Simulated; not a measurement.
Crystal: TiMo.

```
Ti Mo
1.0
     3.16491    0.00000    0.00000
     0.00000    3.16491    0.00000
     0.00000    0.00000    3.16491
Ti Mo
1 1
Direct
  0.50000 0.50000 0.50000
  0.00000 0.00000 0.00000
```

The cell was built by a generator and needn't be a form met in nature.

| Item | Value |
| --- | --- |
| Program | unnamed code |
| Task | relaxation of cell and atoms |
| Functional | PBE0 |
| Potentials or basis | built-in PAW |
| Cutoff | 420 eV (not typed: the program's choice for these potentials) |
| k mesh | 4 × 4 × 4 |
| Occupations | fermi-dirac, width 0.05 eV |
| Spin | no spin polarisation |

At the start: volume 15.85 Å³/atom.

Question: How do energy, volume and symmetry change on relaxing?

Answer: It ends after 4 steps and the volume is 15.41 Å³/atom (-2.8 %); space group Pm-3m (No. 221, to 0.05 Å).

The path:
```tsv
step	energy change (eV)	largest force (eV/Å)	volume (Å³)
1	0.0000	0.0000	31.70
2	-0.0156	0.0000	30.88
3	-0.0156	0.0000	30.82
4	-0.0154	0.0000	30.82
```

Final structure:
```
CELL_PARAMETERS angstrom
3.13528 0.00000 0.00000
0.00000 3.13528 0.00000
0.00000 0.00000 3.13528
ATOMIC_POSITIONS crystal
Ti 0.50000 0.50000 0.50000
Mo 0.00000 0.00000 0.00000
```

Caveat: the k mesh is coarse (spacing up to 0.50 Å⁻¹), so the values aren't converged, least of all with exact exchange; the plane-wave basis is chosen anew once the cell has moved, so the energies of steps on either side of that aren't comparable; the PAW data sets come from PBE, with cores solved anew for the run's functional, which leaves a small shift of forces and pressure.

Cost: the PBE0 cell relaxation behind this (2 atoms in its input) took 69 s (wall time) on one NVIDIA H100 GPU, with 2 threads of AMD EPYC 7R13 (Zen 3). The host was shared, so the time is rough. The program was a development build.
